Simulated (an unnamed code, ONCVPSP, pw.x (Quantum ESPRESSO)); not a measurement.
## From atom to crystal: ONCV potential for Ti (Z = 22)

| Quantity | Value |
| --- | --- |
| Element | Ti |
| Generator | ONCVPSP 4.0.1 |
| Type | optimised norm-conserving Vanderbilt (ONCV) |
| Functional | PBEsol |
| Relativity | scalar-relativistic |
| Frozen core | [Ar] |
| Valence charge | 4 |
| Reference configuration | 3d2 4s2 |
| Partial waves | 4s: rc 3.20 bohr, ncon 3, nbas 7, qcut 2.4 1/bohr, 1 projector; p scattering state at 0.35 Ha: rc 2.65 bohr, ncon 4, nbas 8, qcut 2.8 1/bohr, 2 projectors, debl 2.3 Ha; 3d: rc 1.95 bohr, ncon 5, nbas 9, qcut 9.8 1/bohr, 2 projectors, debl 3.1 Ha |
| Local potential | polynomial inside 1.80 bohr (lpopt 2, dvloc0 3 Ha) |
| Core correction | Teter function, fcfact 2.75, rcfact 1.65 |

In the p channel the program set the typed energies aside and used 0.050, 2.350 Ha.

Atomic tests: cutoffs needed: 31 Ha and 36 Ha (the cutoffs (Ha) at which the residual kinetic energy of the hardest occupied pseudo-wave falls to 1 and 0.1 mHa per electron); ghost test: no bound ghost flagged; no localised positive-energy state flagged; largest excitation error: -735 meV (all-electron minus pseudo) for 3d1 4s0, out of 4 test configurations.

Crystal test: diamond Ti in pw.x 7.5, no spin, 8³ k-points, Fermi–Dirac smearing 0.01 Ry, cutoffs 85/340 Ry. The reference is all-electron LAPW (unnamed code) with the same functional, mesh and smearing; V0 and B0 come from Birch–Murnaghan fits to the pressures at five volumes. Errors are pseudo minus all-electron; Δ is the rms difference of the E(V) curves that follow from these fits, minima aligned, over ±6 % about the mean V0. Mesh and smearing are coarse, so the numbers serve the comparison and aren't converged zero-temperature values; the lattice is a test structure that the element need not adopt.

All-electron: a0 = 5.548 Å (V0 = 21.34 Å³/atom), B0 = 33.1 GPa.

Task: How far does the potential miss the all-electron equation of state?

Result: mean pressure error (GPa): -0.62; a0 (Å): 5.518; a0 error (%): -0.53; B0 error (%): +16.8; Δ (meV/atom): 2.7. The largest radius (3.20 bohr) exceeds half the bond length (2.27 bohr), so the spheres overlap, which is one possible source of error among others. This is a poor potential for the solid.

```json
{"V (Å³/atom)": "20.282", "P all-electron (GPa)": "1.78", "P pseudo (GPa)": "1.39"}
{"V (Å³/atom)": "20.815", "P all-electron (GPa)": "0.86", "P pseudo (GPa)": "0.35"}
{"V (Å³/atom)": "21.349", "P all-electron (GPa)": "-0.01", "P pseudo (GPa)": "-0.62"}
{"V (Å³/atom)": "21.883", "P all-electron (GPa)": "-0.81", "P pseudo (GPa)": "-1.54"}
{"V (Å³/atom)": "22.416", "P all-electron (GPa)": "-1.53", "P pseudo (GPa)": "-2.40"}
```

Task: At the middle volume, how do free energy and pressure move when the wave cutoff is lowered (ecutrho kept at four times it)?

Result:

```
cutoff (Ry)  shift of F (meV/atom)  shift of P (GPa)
         38                +2303.4            -47.84
         51                 +392.2            -16.50
         68                  +12.4             -1.02
```

Input at the middle volume:

```
&control
  calculation='scf', prefix='x', pseudo_dir='./', outdir='./tmp', tstress=.true., disk_io='none'
/
&system
  ibrav=0, nat=2, ntyp=1, ecutwfc=85, ecutrho=340, nbnd=11,
  occupations='smearing', smearing='fd', degauss=0.01
/
&electrons
  conv_thr=1e-09, mixing_beta=0.4, electron_maxstep=70
/
ATOMIC_SPECIES
Ti 1.0 Ti.UPF
CELL_PARAMETERS angstrom
  0.00000000 2.77412385 2.77412385
  2.77412385 0.00000000 2.77412385
  2.77412385 2.77412385 0.00000000
ATOMIC_POSITIONS crystal
Ti 0.0000 0.0000 0.0000
Ti 0.2500 0.2500 0.2500
K_POINTS automatic
8 8 8 0 0 0
```

```bash
pw.x < Ti.scf.in > Ti.scf.out
```

Lines of the output:

```
Message from routine setup:
     using ibrav=0 with symmetry is DISCOURAGED, use correct ibrav instead
     lattice parameter (alat)  =       7.4138  a.u.
     unit-cell volume          =     288.1404 (a.u.)^3
     number of electrons       =         8.00
     number of Kohn-Sham states=           11
     kinetic-energy cutoff     =      85.0000  Ry
     charge density cutoff     =     340.0000  Ry
     scf convergence threshold =      1.0E-09
     Exchange-correlation= PBESOL
     number of k points=    29  Fermi-Dirac smearing, width (Ry)=  0.0100
     iteration #  1     ecut=    85.00 Ry     beta= 0.40
     total energy              =     -15.71337561 Ry
     estimated scf accuracy    <       0.08606336 Ry
     iteration #  2     ecut=    85.00 Ry     beta= 0.40
     total energy              =     -15.74950761 Ry
     estimated scf accuracy    <       0.00571399 Ry
     iteration #  3     ecut=    85.00 Ry     beta= 0.40
     total energy              =     -15.74999308 Ry
     estimated scf accuracy    <       0.00163686 Ry
     iteration #  4     ecut=    85.00 Ry     beta= 0.40
     total energy              =     -15.75053584 Ry
     estimated scf accuracy    <       0.00065852 Ry
     iteration #  5     ecut=    85.00 Ry     beta= 0.40
     total energy              =     -15.75062254 Ry
     estimated scf accuracy    <       0.00004047 Ry
     iteration #  6     ecut=    85.00 Ry     beta= 0.40
     total energy              =     -15.75060747 Ry
     estimated scf accuracy    <       0.00005097 Ry
     iteration #  7     ecut=    85.00 Ry     beta= 0.40
     total energy              =     -15.75061815 Ry
     estimated scf accuracy    <       0.00000010 Ry
     iteration #  8     ecut=    85.00 Ry     beta= 0.40
     total energy              =     -15.75061873 Ry
     estimated scf accuracy    <       0.00000032 Ry
     iteration #  9     ecut=    85.00 Ry     beta= 0.40
     total energy              =     -15.75061870 Ry
     estimated scf accuracy    <       0.00000009 Ry
     iteration # 10     ecut=    85.00 Ry     beta= 0.40
     total energy              =     -15.75061879 Ry
     estimated scf accuracy    <       0.00000032 Ry
     iteration # 11     ecut=    85.00 Ry     beta= 0.40
     total energy              =     -15.75061873 Ry
     estimated scf accuracy    <       0.00000017 Ry
     iteration # 12     ecut=    85.00 Ry     beta= 0.40
     total energy              =     -15.75061874 Ry
     estimated scf accuracy    <       0.00000001 Ry
     iteration # 13     ecut=    85.00 Ry     beta= 0.40
     total energy              =     -15.75061875 Ry
     estimated scf accuracy    <          1.2E-09 Ry
     iteration # 14     ecut=    85.00 Ry     beta= 0.40
     the Fermi energy is     5.8978 ev
!    total energy              =     -15.75061875 Ry
     estimated scf accuracy    <          4.5E-12 Ry
     smearing contrib. (-TS)   =      -0.02566335 Ry
     The total energy is F=E-TS. E is the sum of the following terms:
     one-electron contribution =       6.81227320 Ry
     hartree contribution      =       1.48205136 Ry
     xc contribution           =      -7.57836574 Ry
     ewald contribution        =     -16.44091421 Ry
     convergence has been achieved in  14 iterations
          total   stress  (Ry/bohr**3)                   (kbar)     P=       -6.19
     Message from routine punch:
     Nothing written, as per user request (disk_io='none')
```

The run at the middle volume (29 k-points, 14 iterations) took about 29 s on one core of a shared host (Intel(R) Xeon(R) Platinum 8488C, 192 threads, 744 GiB, load 109).
